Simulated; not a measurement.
The cell of SrYCuC6N6 is invented: cyanide-bridged rock-salt net of two metals, 1 guest cations a cell (F-43m, No. 216). Lengths were set from tabulated atomic sizes, so they are only a guess.

```
CELL_PARAMETERS angstrom
0.00000 5.29700 5.29700
5.29700 0.00000 5.29700
5.29700 5.29700 0.00000
ATOMIC_POSITIONS crystal
Sr 0.75000 0.75000 0.75000
Y 0.50000 0.50000 0.50000
Cu 0.00000 0.00000 0.00000
C 0.81905 0.18095 0.18095
C 0.18095 0.18095 0.81905
C 0.81905 0.18095 0.81905
C 0.18095 0.81905 0.81905
C 0.81905 0.81905 0.18095
C 0.18095 0.81905 0.18095
N 0.70861 0.29139 0.29139
N 0.29139 0.29139 0.70861
N 0.70861 0.29139 0.70861
N 0.29139 0.70861 0.70861
N 0.70861 0.70861 0.29139
N 0.29139 0.70861 0.29139
```

Computed with an electronic-structure code, DFT PBE, scalar-relativistic, plane waves, PAW. Cutoff 420 eV, Gaussian smearing, Γ-centred meshes. Cell and atoms relax first on a coarse mesh and then on a finer one. In between, the cell is made exact in the group found at 0.06 Å. In metals the finer mesh still leaves noise of several meV/atom or more. The steps can't lower the symmetry of their start. Collinear spin, starting moments Cu 1.0 μB.

A guess keeps its type if space group and coordination stay and the shape of the cell changes little (axis ratios within about 15 %, angles within 6°); the volume may change.

Question: Does it keep its structure type, or change into something else?

Answer: It keeps its type. The symmetry stays F-43m (No. 216). The volume per atom grows by 23.9 %, from 19.8 to 24.6 Å³. The shortest distance goes from 1.17 Å (C–N) to 1.18 Å (C–N). Counting neighbours within 15 % of an atom's shortest distance, the start has C 1, Cu 6, N 1, Sr 24, Y 6 and the end C 1, Cu 6, N 1, Sr 24, Y 6.

Energies over the elements count from the elements' standard structures at the same level (N₂ as a molecule), with no fitted energy shifts.

Question: At what energy does it end?

Answer: +0.18 eV/atom. The separate elements lie lower, so it is unstable against them.

The last run used collinear spin, a 6×6×6 mesh for its 15-atom cell and Gaussian smearing of 0.10 eV. In such compounds of Cu a zero gap at this level may well be an artefact, since no Hubbard U is applied. The reference form of C is held partly by dispersion forces, which this level lacks. The magnetic state reached may not be the lowest. A structure relaxed within its symmetry needn't be a true minimum.

Wall time of the runs with 15 atoms in the input, where recorded: PBE single point, 17 s; PBE cell relaxation (2 runs), 2.1 to 2.3 min each. They ran on one thread of AMD EPYC 9R45 (Zen 5). Launch command: `dft run input.yaml --threads 1 --pin off --max-ram 2560MiB --backend cpu --events-out ev --progress --plain --runs-dir out`. Each time covers all that its run computed. The hosts were shared, so the times are rough. The program was a development build.
